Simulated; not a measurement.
All numbers below come from DFT PBE, scalar-relativistic, plane waves, PAW, and for the lanthanide a 4f-in-core norm-conserving potential. All cells share a 690 eV cutoff and Γ-centred k meshes spaced at most about 0.3 Å⁻¹ (about 0.25 or finer for metals, 2π included). No spin polarisation in the final relaxations.

Temperature and zero-point effects are left out.

Two relaxed structures of TmO4:

A.

```xyz
5
Lattice="4.6274 0.0000 0.0000 0.0000 4.6274 0.0000 0.0000 0.0000 4.0835" Properties=species:S:1:pos:R:3 pbc="T T T"
Tm    0.0000    0.0000    0.0000
O     0.6929    2.3137    0.0000
O     3.9344    2.3137    0.0000
O     2.3137    0.6929    0.0000
O     2.3137    3.9344    0.0000
```

B.

```xyz
5
Lattice="-2.5699 2.5699 2.5699 2.5699 -2.5699 2.5699 2.5699 2.5699 -2.5699" Properties=species:S:1:pos:R:3 pbc="T T T"
Tm    0.0000    0.0000    0.0000
O     1.2850    1.2850   -1.2850
O     1.2850   -1.2850    1.2850
O    -1.2850    1.2850    1.2850
O     1.2850    1.2850    1.2850
```

Question: Which would you expect to be lower, and how large is the difference?

Answer: A is lower, by 147 meV/atom. A has space group P4/mmm (No. 123), 17.5 Å³/atom and no gap on its mesh; B has space group Im-3m (No. 229), 13.6 Å³/atom and no gap. Counting O atoms around Tm (those within 1.25 times the shortest such distance or 1.15 times the sum of covalent radii, 1.27 where that leaves under three), A and B both have Tm 8. A holds O–O pairs (shortest 1.39 Å, as in superoxide); in B the shortest O–O distance is 2.57 Å. The lower one is the more open, so pressure narrows the difference. Both come from invented guesses. A third cell relaxed alike, in I4/mmm, lies 138 meV/atom below the lower of the two.

In P4/mmm, Im-3m an odd number of valence electrons (the lanthanide is held trivalent, its 4f shell in the core) allows no gap without spin; another valence of the lanthanide, a larger cell or a magnetic state could open one. A magnetic state wasn't ruled out in cells without spin, among them P4/mmm, Im-3m. Cells relaxed within their symmetry can be saddle points.

The lanthanide is trivalent by construction, without f bands, f moments or other valences.

Time and hardware: 3 of the runs behind this (PBE cell relaxation; inputs of 5 atoms) needed 31 s to 2 min of wall time each, on one thread of Intel Xeon at 2.7 GHz. Launch command: `dft run input.yaml --threads 1 --pin off --max-ram 2560MiB --backend cpu --events-out ev --progress --plain --runs-dir out`. The hosts were shared, so the times are rough. The program was a development build.
